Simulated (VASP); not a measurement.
# Mo: formation energy: vacancy of Mo

Mo, defect, 63 atoms in the cell. PBE, supercell with a point defect; PAW potentials Mo_sv (PBE set).

Defect: vacancy of Mo; Atoms relaxed: yes.

## Input

INCAR.step1:
```
PREC = Accurate
ENCUT = 370
EDIFF = 1E-7
ISMEAR = 1
SIGMA = 0.15
ALGO = Normal
LREAL = F
LASPH = T
NELM = 100
LWAVE = F
LCHARG = F
IBRION = 2
NSW = 30
ISIF = 3
EDIFFG = -0.005
KPAR = 4
```

INCAR.step2:
```
PREC = Accurate
ENCUT = 310
EDIFF = 1E-6
ISMEAR = 1
SIGMA = 0.15
ALGO = Normal
LREAL = Auto
LASPH = T
NELM = 100
LWAVE = F
LCHARG = F
ISYM = 2
KPAR = 2
NCORE = 2
```

INCAR.step3, as INCAR.step2 but for:
```
- ISYM = 2
+ ISYM = 0
+ IBRION = 2
+ NSW = 60
+ EDIFFG = -0.04
+ NELMIN = 5
+ POTIM = 0.3
```

KPOINTS.step1:
```
k-points
0
Gamma
  15 15 15
```

KPOINTS.step2:
```
k-points
0
Gamma
  2 2 2
```

POSCAR.step1:
```
Mo
1.0
   -1.5838089700      1.5838089700      1.5838089700
    1.5838089700     -1.5838089700      1.5838089700
    1.5838089700      1.5838089700     -1.5838089700
Mo
1
Direct
    0.0000000000      0.0000000000      0.0000000000
```

POSCAR.step2:
```
Mo
1.0
   -6.3164880262      6.3164880262      6.3164880262
    6.3164880262     -6.3164880262      6.3164880262
    6.3164880262      6.3164880262     -6.3164880262
Mo
64
Direct
    0.0000000000      0.0000000000      0.0000000000
    0.0000000000      0.0000000000      0.2500000000
    0.0000000000      0.0000000000      0.5000000000
    0.0000000000      0.0000000000      0.7500000000
    0.0000000000      0.2500000000      0.0000000000
    0.0000000000      0.2500000000      0.2500000000
    0.0000000000      0.2500000000      0.5000000000
    0.0000000000      0.2500000000      0.7500000000
    0.0000000000      0.5000000000      0.0000000000
    0.0000000000      0.5000000000      0.2500000000
    0.0000000000      0.5000000000      0.5000000000
    0.0000000000      0.5000000000      0.7500000000
    0.0000000000      0.7500000000      0.0000000000
    0.0000000000      0.7500000000      0.2500000000
    0.0000000000      0.7500000000      0.5000000000
    0.0000000000      0.7500000000      0.7500000000
    0.2500000000      0.0000000000      0.0000000000
    0.2500000000      0.0000000000      0.2500000000
    0.2500000000      0.0000000000      0.5000000000
    0.2500000000      0.0000000000      0.7500000000
    0.2500000000      0.2500000000      0.0000000000
    0.2500000000      0.2500000000      0.2500000000
    0.2500000000      0.2500000000      0.5000000000
    0.2500000000      0.2500000000      0.7500000000
    0.2500000000      0.5000000000      0.0000000000
    0.2500000000      0.5000000000      0.2500000000
    0.2500000000      0.5000000000      0.5000000000
    0.2500000000      0.5000000000      0.7500000000
    0.2500000000      0.7500000000      0.0000000000
    0.2500000000      0.7500000000      0.2500000000
    0.2500000000      0.7500000000      0.5000000000
    0.2500000000      0.7500000000      0.7500000000
    0.5000000000      0.0000000000      0.0000000000
    0.5000000000      0.0000000000      0.2500000000
    0.5000000000      0.0000000000      0.5000000000
    0.5000000000      0.0000000000      0.7500000000
    0.5000000000      0.2500000000      0.0000000000
    0.5000000000      0.2500000000      0.2500000000
    0.5000000000      0.2500000000      0.5000000000
    0.5000000000      0.2500000000      0.7500000000
    0.5000000000      0.5000000000      0.0000000000
    0.5000000000      0.5000000000      0.2500000000
    0.5000000000      0.5000000000      0.5000000000
    0.5000000000      0.5000000000      0.7500000000
    0.5000000000      0.7500000000      0.0000000000
    0.5000000000      0.7500000000      0.2500000000
    0.5000000000      0.7500000000      0.5000000000
    0.5000000000      0.7500000000      0.7500000000
    0.7500000000      0.0000000000      0.0000000000
    0.7500000000      0.0000000000      0.2500000000
    0.7500000000      0.0000000000      0.5000000000
    0.7500000000      0.0000000000      0.7500000000
    0.7500000000      0.2500000000      0.0000000000
    0.7500000000      0.2500000000      0.2500000000
    0.7500000000      0.2500000000      0.5000000000
    0.7500000000      0.2500000000      0.7500000000
    0.7500000000      0.5000000000      0.0000000000
    0.7500000000      0.5000000000      0.2500000000
    0.7500000000      0.5000000000      0.5000000000
    0.7500000000      0.5000000000      0.7500000000
    0.7500000000      0.7500000000      0.0000000000
    0.7500000000      0.7500000000      0.2500000000
    0.7500000000      0.7500000000      0.5000000000
    0.7500000000      0.7500000000      0.7500000000
```

POSCAR.step3:
```
Mo
1.0
   -6.3164880262      6.3164880262      6.3164880262
    6.3164880262     -6.3164880262      6.3164880262
    6.3164880262      6.3164880262     -6.3164880262
Mo
63
Direct
    0.0016069060      0.0024222320      0.2499762530
    0.0000000000      0.0000000000      0.5000000000
    0.9994538100      0.0014802530      0.7486384840
    0.0007757480      0.2519077060      0.0071321280
    0.9981635360      0.2461291780      0.2440235780
    0.0000000000      0.2500000000      0.5000000000
    0.0000000000      0.2500000000      0.7500000000
    0.0000000000      0.5000000000      0.0000000000
    0.0000000000      0.5000000000      0.2500000000
    0.0000000000      0.5000000000      0.5000000000
    0.0000000000      0.5000000000      0.7500000000
    0.9953613460      0.7386962500      0.9919417250
    0.0000000000      0.7500000000      0.2500000000
    0.0000000000      0.7500000000      0.5000000000
    0.9972690520      0.7466753680      0.7459550310
    0.2528971800      0.0009024000      0.0046069900
    0.2490105260      0.0054460640      0.2522243370
    0.2500000000      0.0000000000      0.5000000000
    0.2500000000      0.0000000000      0.7500000000
    0.2479498100      0.2505066110      0.0031584010
    0.2492480000      0.2477756630      0.2456304830
    0.2500000000      0.2500000000      0.5000000000
    0.2500000000      0.2500000000      0.7500000000
    0.2500000000      0.5000000000      0.0000000000
    0.2500000000      0.5000000000      0.2500000000
    0.2500000000      0.5000000000      0.5000000000
    0.2500000000      0.5000000000      0.7500000000
    0.2500000000      0.7500000000      0.0000000000
    0.2500000000      0.7500000000      0.2500000000
    0.2500000000      0.7500000000      0.5000000000
    0.2500000000      0.7500000000      0.7500000000
    0.5000000000      0.0000000000      0.0000000000
    0.5000000000      0.0000000000      0.2500000000
    0.5000000000      0.0000000000      0.5000000000
    0.5000000000      0.0000000000      0.7500000000
    0.5000000000      0.2500000000      0.0000000000
    0.5000000000      0.2500000000      0.2500000000
    0.5000000000      0.2500000000      0.5000000000
    0.5000000000      0.2500000000      0.7500000000
    0.5000000000      0.5000000000      0.0000000000
    0.5000000000      0.5000000000      0.2500000000
    0.5000000000      0.5000000000      0.5000000000
    0.5000000000      0.5000000000      0.7500000000
    0.5000000000      0.7500000000      0.0000000000
    0.5000000000      0.7500000000      0.2500000000
    0.5000000000      0.7500000000      0.5000000000
    0.5000000000      0.7500000000      0.7500000000
    0.7488284630      0.9962954100      0.9961370940
    0.7500000000      0.0000000000      0.2500000000
    0.7500000000      0.0000000000      0.5000000000
    0.7518048000      0.0028338530      0.7523905690
    0.7500000000      0.2500000000      0.0000000000
    0.7500000000      0.2500000000      0.2500000000
    0.7500000000      0.2500000000      0.5000000000
    0.7500000000      0.2500000000      0.7500000000
    0.7500000000      0.5000000000      0.0000000000
    0.7500000000      0.5000000000      0.2500000000
    0.7500000000      0.5000000000      0.5000000000
    0.7500000000      0.5000000000      0.7500000000
    0.7520739370      0.7504116210      0.9975144420
    0.7500000000      0.7500000000      0.2500000000
    0.7500000000      0.7500000000      0.5000000000
    0.7508074110      0.7595226970      0.7507361690
```

Commands (each step's output is kept before the next begins):
```
cat potpaw_PBE.64/Mo_sv/POTCAR > POTCAR
cp INCAR.step1 INCAR
cp KPOINTS.step1 KPOINTS
cp POSCAR.step1 POSCAR
mpirun -np 4 vasp_std > vasp.out
rm WAVECAR CHG
cp INCAR.step2 INCAR
cp KPOINTS.step2 KPOINTS
cp POSCAR.step2 POSCAR
mpirun -np 4 vasp_std > vasp.out
rm WAVECAR CHG
cp INCAR.step3 INCAR
cp POSCAR.step3 POSCAR
mpirun -np 4 vasp_std > vasp.out
```

## Result

- Formation energy (eV): 3.10
- Pressure added in the cell (GPa): -1.7

Elements' reference energies:

| Element | eV/atom |
|---|---|
| Mo | -10.912 |

Supercell on the primitive cell's vectors: (4 0 0), (0 4 0), (0 0 4).

VASP 6.6.1 took 4480 s on 4 cores (Intel Xeon 6975P-C (Granite Rapids)), a shared host.
